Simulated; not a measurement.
Structure optimisation: sodium, hcp

The calculation used DFT, RPBE, plane waves (420 eV) with PAW, scalar-relativistic. The PAW files were generated under PBE, with cores re-solved for the functional.

k-point mesh 10×10×5, Fermi-Dirac smearing 0.1 eV, no spin polarisation. Cell and atoms relax.

Starting structure:

```xyz
2
Lattice="3.7640 0.0000 0.0000 -1.8820 3.2598 0.0000 0.0000 0.0000 6.1467" Properties=species:S:1:pos:R:3 pbc="T T T"
Na    0.0000    2.1732    1.5367
Na    1.8820    1.0866    4.6100
```

**Question.** What cell does the relaxation end in?

**Answer.** P6_3/mmc with a = 3.824 Å, c = 6.245 Å (c/a = 1.633); 39.55 Å³ per atom against 37.71 at the start (4.9 %).

**Question.** How much energy does the relaxation gain?

**Answer.** 2.2 meV per atom.

Run time: the RPBE relaxation behind this (2 atoms in its input) took 3.7 s on 2 threads of Arm Neoverse V2. The host was shared with other jobs. The program was a development build.
